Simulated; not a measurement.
Theory: DFT PBE, scalar-relativistic, plane waves, PAW. Settings of the last relaxation (4-atom cell): 420 eV, 8×8×8 k points, Gaussian smearing of 0.02 eV, no spin polarisation.

Formation energies are uncorrected and refer to the elements' standard structures at the same level (Cl₂ as a molecule).

Task: Suggest a trial structure for a tetragonal semiconductor made of Cl and Y, with a gap near 2.1 eV, a formation energy near −1.75 eV/atom and about 21 Å³ per atom, in a cell of 4 atoms.

Result: YCl3, space group I4/mmm (No. 139). Y has 12 Cl at 3.03–3.21 Å; Cl on a site of symmetry -4m2 is surrounded by 4 Y at 3.03 Å and 8 Cl at 3.03–3.21 Å; Cl on a site of symmetry 4/mmm is surrounded by 8 Cl at 3.03 Å and 4 Y at 3.21 Å.

Space group I4/mmm (No. 139). a = 4.533 Å, b = 4.533 Å, c = 8.059 Å, α = 90.00°, β = 90.00°, γ = 90.00°
| atom | site | symmetry | x | y | z |
| --- | --- | --- | --- | --- | --- |
| Y | 2a | 4/mmm | 0.0000 | 0.0000 | 0.0000 |
| Cl | 4d | -4m2 | 0.0000 | 0.5000 | 0.2500 |
| Cl | 2b | 4/mmm | 0.5000 | 0.5000 | 0.0000 |

The volume per atom is 20.70 Å³ and the density is 3.92 g/cm³. The energy over the elements is −1.753 eV/atom. The gap on the 8×8×8 mesh of the 4-atom cell is 2.10 eV.

The structure comes from a generated guess, relaxed at this level; another structure or a mixture of phases may lie lower. The answer needn't be unique; the calculation gave this one.

Kohn–Sham gaps at this level usually fall short of measured ones. A structure relaxed within its symmetry needn't be a true minimum.

Wall time of the runs with 4 atoms in the input, where recorded: PBE single point, 2.7 s; PBE cell relaxation (2 runs), 13 to 17 s each. They ran on one thread of Intel Xeon Platinum 8488C (Sapphire Rapids). Launch command: `dft run input.yaml --threads 1 --pin off --max-ram 2560MiB --backend cpu --events-out ev --progress --plain --runs-dir out`. Each time covers all that its run computed. The hosts were shared, and the program was a development build.
